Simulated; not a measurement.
Theory: DFT PBE, scalar-relativistic, plane waves, PAW. Cutoff 420 eV, Γ-centred meshes of about 0.25 Å⁻¹ or finer for metals and 0.3 Å⁻¹ for insulators (2π included), Gaussian smearing. Collinear spin where magnetic atoms keep a moment.

All energies are static (0 K, no zero-point motion).

Two relaxed structures of VHg₂N₂:

A. (ferromagnetic moments up to 0.8 μB)

```
V Hg N
1.0
    -1.92224    1.92224    5.33794
     1.92224   -1.92224    5.33794
     1.92224    1.92224   -5.33794
V Hg N
1 2 2
Direct
  0.00000 0.00000 0.00000
  0.37063 0.37063 0.00000
  0.62937 0.62937 0.00000
  0.16733 0.16733 0.00000
  0.83268 0.83268 0.00000
```

B. (opposed moments up to 0.3 μB)

```
V Hg N
1.0
     3.71011    0.00000    0.00000
     0.00000    3.71011    0.00000
     0.00000    0.00000    6.37359
V Hg N
1 2 2
Direct
  0.00000 0.00000 0.00000
  0.00000 0.00000 0.50000
  0.50000 0.50000 0.50000
  0.50000 0.00000 0.08423
  0.00000 0.50000 0.91577
```

Question: Which would you expect to be lower, and how large is the difference?

Answer: B is lower, by 174 meV/atom. A has space group I4/mmm (No. 139), 15.8 Å³/atom and no gap on its mesh; B has space group P-4m2 (No. 115), 17.5 Å³/atom and no gap. Counting N atoms around Hg and V (those within 1.25 times the shortest such distance or 1.15 times the sum of covalent radii; the shortest distance is added where it is long for a bond), A has V 2, Hg 1 and B has V 4, Hg 4 from 3.2 Å. Their magnetic states differ too, which can make part of the margin. The lower one is the more open, so pressure narrows the difference. Even the lower one lies +0.51 eV/atom against the reference forms of the elements (uncorrected), so neither is stable at this level. Both come from trial cells of a structure search, whose lowest cell (Amm2, 17.8 Å³/atom) lies 0.55 eV/atom below the lower of the two.

These runs have no spin–orbit coupling, which can matter for Hg. The magnetic state reached may not be the lowest. Cells relaxed within their symmetry can be saddle points. Some types were kept out of the candidates beforehand, so the set may lack a known form.

Cost: 3 of the runs behind this (PBE cell relaxation; inputs of 5 atoms) took 4.8 to 12 min of wall time each, on one thread of Intel Xeon at 2.7 GHz. Launch command: `dft run input.yaml --threads 1 --pin off --max-ram 2560MiB --backend cpu --events-out ev --progress --plain --runs-dir out`. The hosts were shared, so the times are rough. The program was a development build.
